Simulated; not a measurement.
K2Te (antifluorite): gap against strain (uniaxial along [111], other directions held)

K2Te in the antifluorite structure, relaxed with r2SCAN in a PAW code, then strained (uniaxial along [111], other directions held; changes of length per length, axes as in the cell below) with the atoms relaxed again within the symmetry that is left. It is cubic, Fm-3m (No. 225); conventional cell a = 8.182 Å, 45.64 Å³ an atom. Te is surrounded by 8 K at 3.54 Å; K is surrounded by 4 Te at 3.54 Å. No spin polarisation and no zero-point or thermal motion.

```
CELL_PARAMETERS angstrom
0.00000 4.09087 4.09087
4.09087 0.00000 4.09087
4.09087 4.09087 0.00000
ATOMIC_POSITIONS crystal
Te 0.00000 0.00000 0.00000
K 0.25000 0.25000 0.25000
K 0.75000 0.75000 0.75000
```

Gaps are the least over each mesh (PBE 6×6×6, r2SCAN 6×6×6, HSE06 4×4×4 when unstrained) and the special points, which keep their unstrained names; stress is the change from the unstrained cell, compression positive.

```
strain (%)  gap, PBE (eV)  gap, r2SCAN (eV)  gap, HSE06 (eV)  edges, HSE06  stress along the strain, r2SCAN (GPa)  energy rise, r2SCAN (meV/atom)
       0.0          2.183             2.591            2.935         L → Γ                                   0.00                             0.0
      +1.0          2.150             2.558            2.900         L → Γ                                  -0.23                             0.3
     +4.15          2.050             2.457            2.791         L → Γ                                  -0.88                             5.4
```

Problem. Estimate the row for a strain of +3.65 %.

Solution.
```
strain (%)  gap, PBE (eV)  gap, r2SCAN (eV)  gap, HSE06 (eV)  edges, HSE06  stress along the strain, r2SCAN (GPa)  energy rise, r2SCAN (meV/atom)
     +3.65          2.066             2.473            2.808         L → Γ                                  -0.79                             4.2
```

No spin-orbit coupling is included; it can move band edges with weight on the heavy atoms by tenths of an eV.

The meshes of the hybrids are coarse, so their gaps aren't converged to the digits shown.

Wall time of the runs with 3 atoms in the input: PBE single point (4 runs), 1.7 to 4 s each; r2SCAN single point (4 runs), 4 to 11 s each; HSE06 single point (4 runs), 39 s to 2.1 min each. They ran on 2 to 4 threads of Arm Neoverse V1 (where recorded). This isn't a like-for-like benchmark. Some hosts were shared, and the program was a development build.
